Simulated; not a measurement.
**Si started at a second open point in bixbyite In2O3, 81 atoms, charge +1 (first site at 0.500, 0.500, 0.500 in fractions of the cell)**

All numbers come from an electronic-structure code (PAW, plane waves, no spin–orbit coupling) at the single k point (¼, ¼, ¼) without its symmetry partners. The atoms were relaxed with PBEsol in a fixed cell; other functionals are single points on those atoms unless said otherwise. The valence top and gap of the host come from its small cell on a dense mesh, with the band extrema sought between the mesh points, lined up by the mean potential, PBEsol gap 1.04 eV, r²SCAN gap 1.65 eV. The charge correction uses an assumed dielectric constant of 9.

Cell: a = 10.161 Å, b = 10.161 Å, c = 10.161 Å, α = 90.00°, β = 90.00°, γ = 90.00°.

Nearest atoms after relaxation, from the placed atom (for vacancies from the middle of the vacant sites): O at 1.81 Å, O at 1.81 Å, O at 1.83 Å, O at 1.83 Å, O at 1.83 Å, O at 1.83 Å, In at 2.81 Å, In at 2.81 Å.

Chemical potentials μ are those of reference phases of the elements at zero temperature by the same functional (the usual solids, diamond for C, grey Sn, and the molecules H2, N2, O2, F2, Cl2, Br2 and S8).

```
functional  E(defect) − E(host) − Σ nμ + q·E_VBM (eV)  monopole (eV)  alignment (eV)  formation energy at E_F = VBM (eV)  moment (μB)            wall time, shared host
    PBEsol                                      -0.50           0.22           -0.11                               -0.39          0.9  26 s on NVIDIA H100 (relaxation)
    r²SCAN                                       0.50           0.22           -0.09                                0.63          1.0               15 s on NVIDIA H100
```

Question: How does the monopole term follow by hand for this cubic cell?

Answer: q²·α·e²/(4πε₀)/(2εL) with the Madelung constant α = 2.837 and e²/4πε₀ = 14.40 eV·Å: 1 × 2.837 × 14.40 / (2 × 9 × 10.161) = 0.22 eV.

r²SCAN one-electron levels near the gap (the ten most localised at most), from the host's valence top, not corrected for the charge's images:

| level (eV) | spin | filling | atoms sharing it | element of the atom with most weight |
| --- | --- | --- | --- | --- |
| 0.11 | up | 1.00 | 39.6 | spread |
| 0.13 | down | 1.00 | 39.5 | spread |
| 0.14 | down | 1.00 | 40.6 | spread |
| 0.17 | up | 1.00 | 40.1 | spread |
| 0.19 | down | 1.00 | 40.5 | spread |
| 0.25 | up | 1.00 | 26.2 | spread |
| 0.25 | up | 1.00 | 28.8 | spread |
| 0.26 | down | 1.00 | 29.2 | spread |
| 0.26 | down | 1.00 | 34.1 | spread |
| 0.26 | down | 1.00 | 35.1 | spread |

The charge may sit partly in a band of the host, at the cell's one k point and not at the band edge; then the formation energy is too high and the charge correction doesn't apply as it stands.

All elements are taken at their own reference at once; growth conditions shift these energies, within the limits that competing phases set.

One k point and a cell of this size can leave errors of several tenths of an eV in such numbers.
